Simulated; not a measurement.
**Energy ranking of Ge2Sb2Se structures**

These are results of an electronic-structure code, DFT PBE, scalar-relativistic, plane waves, PAW, not measurements. Settings: cutoff 420 eV, Γ-centred meshes spaced at most about 0.3 Å⁻¹, and about 0.25 Å⁻¹ or finer for metals (2π included), Gaussian smearing. No spin polarisation.

Formation energies are uncorrected and refer to the elements' standard structures at the same level.

All energies are static (0 K, no zero-point motion). Larger cells and other orderings weren't all tried, so the list isn't exhaustive. For metals, differences of a few meV/atom aren't resolved. Weakly bound directions are ill-defined at this level, which has no dispersion term (Amm2, P-6m2), and this can change margins and order among such cells. Spin–orbit coupling, which can matter for Sb, is left out. Kohn–Sham gaps at this level usually fall short of measured ones. The missing spin–orbit coupling can work the other way here. The zero gap of R-3m, P-3m1 at 24.8 Å³/atom may come from the functional, which often closes small gaps. The reference form of Se is held partly by dispersion forces, which this level lacks.

Invented guesses were relaxed alike, and ends that match in structure were merged. ΔE counts from the first row. Coordination counts Ge or Sb atoms around Se (for each partner element, those within 1.25 times its shortest distance or 1.15 times the sum of covalent radii, where it is the nearest in units of that sum or under 1.3; the shortest distance is added where it exceeds 1.18 times the sum of covalent radii). The ends were matched against large subsets of the Crystallography Open Database and the Materials Project, so a missing match doesn't prove that a structure is unreported.

```csv
#,reached from,type and space group,atoms,Å³/atom,coordination,ΔE (meV/atom),gap on mesh (eV),in databases
1,a cell proposed by chemical analogy,Cmc2_1 (No. 36),10,30.1,Se 2,0,0.00,no match
2,a cell proposed by chemical analogy,Imm2 (No. 44),5,30.6,Se 2,6,0.00,no match
3,a cell proposed by chemical analogy,Amm2 (No. 38),5,34.5,Se 2,59,0.17,no match
4,a cell proposed by chemical analogy,R-3m (No. 166),5,24.7,Se 6 from 2.9 Å,77,0.00,no match
5,La2GeI2 type (P-3m1),P-3m1 (No. 164),5,24.8,Se 6 from 2.9 Å,93,0.00,no match
6,random cell,P4/mmm (No. 123),5,28.7,Se 2,159,0.00,no match
7,random cell,P-3m1 (No. 164),5,30.4,Se 2,167,0.00,no match
8,La2CdNi2 type (Cmmm),Cmmm (No. 65),5,24.2,Se 8 from 2.9 Å,214,0.00,no match
9,"EuGe2Pt2 type (P2_1/m), changed on relaxing",P4/nmm (No. 129),10,25.3,Se 10,222,0.00,no match
10,NdSi2Ir2 type (I4/mmm),I4/mmm (No. 139),5,26.2,Se 2,231,0.00,no match
11,random cell,P-6m2 (No. 187),5,28.8,Se 3,292,0.00,no match
```

The lowest: Space group Cmc2_1 (No. 36), orthorhombic, a = 12.052 Å, b = 7.229 Å, c = 6.921 Å. Around Ge lie 1 Se at 2.45 Å and 3 Sb at 2.71–2.74 Å; around Sb lie 3 Ge at 2.71–2.74 Å; Se is surrounded by 2 Ge at 2.45 Å. Its energy over the elements is 0.00 eV/atom. The formation energy is too near zero to say whether this cell lies below the elements. An observed structure of this formula, if there is one, may be missing.

```cif
data_structure
_symmetry_space_group_name_H-M 'Cmc2_1'
_symmetry_Int_Tables_number 36
_cell_length_a 12.0523
_cell_length_b 7.2294
_cell_length_c 6.9206
_cell_angle_alpha 90.000
_cell_angle_beta 90.000
_cell_angle_gamma 90.000
_cell_volume 603.00
loop_
_atom_site_label
_atom_site_type_symbol
_atom_site_symmetry_multiplicity
_atom_site_Wyckoff_symbol
_atom_site_fract_x
_atom_site_fract_y
_atom_site_fract_z
_atom_site_occupancy
Ge1 Ge 8 b 0.16151 0.14921 0.78565 1
Sb1 Sb 8 b 0.63864 0.29271 0.67256 1
Se1 Se 4 a 0.50000 0.80622 0.64659 1
```

The second: Space group Imm2 (No. 44), orthorhombic, a = 4.195 Å, b = 12.091 Å, c = 6.035 Å. Ge is surrounded by 1 Se at 2.43 Å and 3 Sb at 2.72–2.73 Å; Sb has 3 Ge at 2.72–2.73 Å; around Se lie 2 Ge at 2.43 Å. Counting Ge or Sb atoms around Se, the first and the second both have Se 2. Cells relaxed within their symmetry can be saddle points. Some candidate types were left out of the draw beforehand, so a known form may be missing.
